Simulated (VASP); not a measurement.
Input of a VASP 6.6.1 run:

File INCAR:

```
PREC = Accurate
ENCUT = 520
EDIFF = 1E-7
ISMEAR = -1
SIGMA = 0.02
LREAL = False
LASPH = True
NELM = 100
ALGO = Fast
ISIF = 2
LWAVE = False
LCHARG = False
GGA = PE
NBANDS = 15
```

File KPOINTS:

```
regular mesh
0
Gamma
  6 6 6
```

The input POSCAR:

```
RbCl
1.0
    4.0014932472      0.0000000000      0.0000000000
    0.0000000000      4.0014932472      0.0000000000
    0.0000000000      0.0000000000      4.0014932472
Rb Cl
1 1
Direct
    0.0000000000      0.0000000000      0.0000000000
    0.5000000000      0.5000000000      0.5000000000
```

Potentials or basis: VASP PAW PBE potentials, release 64 (Rb_sv, Cl).

Launch:

```bash
$ cat potpaw_PBE.64/Rb_sv/POTCAR potpaw_PBE.64/Cl/POTCAR > POTCAR
$ mpirun -np 1 vasp_std > vasp.out
```

Q: Predict the pressure.

A: 0.0 GPa.

Q: Estimate the band gap on the k mesh.

A: 4.75 eV, indirect (least direct gap 4.85 eV).

A k mesh can miss the band edges. A hybrid or GW would open this gap; PBE tends to underestimate it.

The PBE single point behind this (2 atoms in its input) took 30 s of wall time on one MPI rank of Intel Xeon Platinum 8488C (Sapphire Rapids). The host was shared with other jobs, which can slow a run.
